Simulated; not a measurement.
Relaxed sheet of Nb2C (a trial structure of the M2X type), cell area A = 8.319 Å²:

```yaml
crystal:
  lattice:
    - [3.09941, 0.00000, 0.00000]
    - [-1.54970, 2.68416, 0.00000]
    - [0.00000, 0.00000, 30.00000]
  periodic: [true, true, false]
  atoms:
    - { symbol: Nb, position: [0.33333, 0.66667, 0.53962] }
    - { symbol: Nb, position: [0.66667, 0.33333, 0.46038] }
    - { symbol: C, position: [0.00000, 0.00000, 0.50000] }
```

The calculation used DFT PBE+D3(BJ), scalar-relativistic, plane waves, PAW. Plane waves to 420 eV, a k mesh through Γ of 15×15×1 on the computed 3-atom cell and Gaussian smearing (0.10 eV); no spin polarisation. No periodic images along c.

Under biaxial strain, atoms relaxed, stress positive in compression; ΔE is the free energy at this smearing, of which the stress is the derivative:

```
strain (%)  σxx (N/m)  σyy (N/m)  ΔE (meV/cell) thickness (Å)
        -2      5.561      5.561          55.96          2.423
        +2     -4.589     -4.589          50.57          2.332
```

(1) Which in-plane elastic constants follow from the stresses?

(2) Do the energies agree?

(3) The unstrained thickness between the outer atoms is 2.377 Å. How does it respond?

## Answers

(1) With εxx = εyy = ε the tension along x is (C11 + C12)ε. The central difference gives C11 + C12 = (5.561 − (-4.589))/0.04 = 253.8 N/m and C22 + C12 = 253.8 N/m. The layer modulus for a change of area, (C11 + C22 + 2C12)/4, is 126.9 N/m.

(2) The second difference [ΔE(−ε) + ΔE(+ε)]/(A·ε²) = (55.96 + 50.57) meV/(8.319 Å² × 0.0004) × 16.02 N/m per eV/Å² = 512.9 N/m should equal C11 + C22 + 2C12 = 507.5 N/m; they differ by 1.1 %, so the two routes agree. The stress in compression and in tension differ in size because of the third-order constants.

(3) d ln t/dε = (2.332 − 2.423)/(2.377 × 0.04) = -0.96: the sheet thins as it is stretched, as its bonds turn towards the plane.

Wall-clock times with 3 atoms in the input, where recorded: PBE+D3(BJ) cell relaxation, 40 s; PBE+D3(BJ) relaxation (5 runs), 39 to 58 s each. They ran on one thread (processor not recorded). Launch command of the longest: `dft run input.yaml --threads 1 --pin off --max-ram 3072MiB --backend cpu --events-out ev --progress --plain --runs-dir out`. Each time covers all that its run computed. The program was a development build.
